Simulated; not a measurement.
Computed with DFT PBE, scalar-relativistic, plane waves, PAW. All cells share a 420 eV cutoff and Γ-centred k meshes spaced at most about 0.3 Å⁻¹ (about 0.25 or finer for metals, 2π included). No spin polarisation.

All energies are static (0 K, no zero-point motion).

Two relaxed structures of Ta2NbO4:

A.

```xyz
7
Lattice="5.1335 0.0000 0.0000 0.0000 3.7182 2.9404 0.0000 -3.7182 2.9404" Properties=species:S:1:pos:R:3 pbc="T T T"
Ta    2.5667    1.3417    1.8637
Ta    2.5667   -1.3417    1.8637
Nb    0.0000    0.0000    3.0654
O     3.8342   -1.4945    3.4500
O     1.2992    1.4945    3.4500
O     3.8342    1.4945    3.4500
O     1.2992   -1.4945    3.4500
```

B.

```xyz
7
Lattice="5.0831 0.0000 0.0000 0.0000 2.8065 0.0000 -1.1063 0.0000 5.6729" Properties=species:S:1:pos:R:3 pbc="T T T"
Ta    2.5416    0.0000    0.0000
Ta    1.9884    1.4033    2.8364
Nb    0.0000    1.4033    0.0000
O     3.0447    0.0000    4.1165
O     3.4610    1.4033    1.4659
O     0.9321    0.0000    1.5564
O     0.5157    1.4033    4.2070
```

Question: Which would you expect to be lower, and how large is the difference?

Answer: A is lower, by 34 meV/atom. A has space group Amm2 (No. 38), 16.0 Å³/atom and no gap on its mesh; B has space group P2/m (No. 10), 11.6 Å³/atom and no gap. Counting O atoms around Nb and Ta (those within 1.25 times the shortest such distance or 1.15 times the sum of covalent radii), A has Ta 4, Nb 4 and B has Ta 6, Nb 6. The lower one is the more open, so pressure narrows the difference. In A, Ta is surrounded by 4 O at 2.04–2.05 Å, 1 Ta at 2.68 Å, 2 Ta at 3.12 Å and 2 Nb at 3.14 Å; Nb has 4 O at 2.02 Å and 4 Ta at 3.14 Å; around O lie 1 Nb at 2.02 Å and 2 Ta at 2.04–2.05 Å. In B, Ta on its first site is surrounded by 6 O at 2.23–2.24 Å, 2 Ta at 2.81 Å and 4 Nb at 2.90 Å; Nb has 6 O at 2.19–2.29 Å, 2 Nb at 2.81 Å, 4 Ta at 2.90 Å and 2 Ta at 3.46 Å; O on its first site has 3 Ta at 2.17–2.24 Å and 2 Nb at 2.29 Å; 2 more sites not described. Both come from invented guesses.

Spin–orbit coupling, which can matter for Ta, is left out. In Amm2, P2/m an odd number of electrons in the primitive cell allows no gap without spin; a larger cell or a magnetic state could open one. A magnetic state wasn't ruled out in cells without spin, among them Amm2, P2/m. Cells relaxed within their symmetry can be saddle points.
